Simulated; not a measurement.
## Equation of state of molybdenum, bcc

All numbers below come from DFT, PBE, plane waves (420 eV) with PAW, scalar-relativistic.

The cell is scaled uniformly from the relaxed one, with fractional coordinates and shape fixed. Energies are extrapolated to zero smearing, pressures are those at the given smearing. Magnetic state: spin not included.

```
V (Å³/atom)  E − E₀ (meV/atom)  P (GPa)
     13.920              222.6    42.47
     14.553               90.4    25.14
     15.186               20.0    11.04
     15.819                0.0    -0.42
     16.451               20.9    -9.72
     17.084               75.1   -17.24
     17.717              156.0   -23.30
```

Problem. Fit a third-order Birch-Murnaghan equation.

Solution. V₀ = 15.79 Å³/atom, B₀ = 259 GPa, B₀′ = 4.2.

Timing: 7 timed runs behind this (PBE equation of state) took 3.6 to 6.7 s of wall time each (median 4.5 s), on one thread (processor not recorded). The program was a development build.
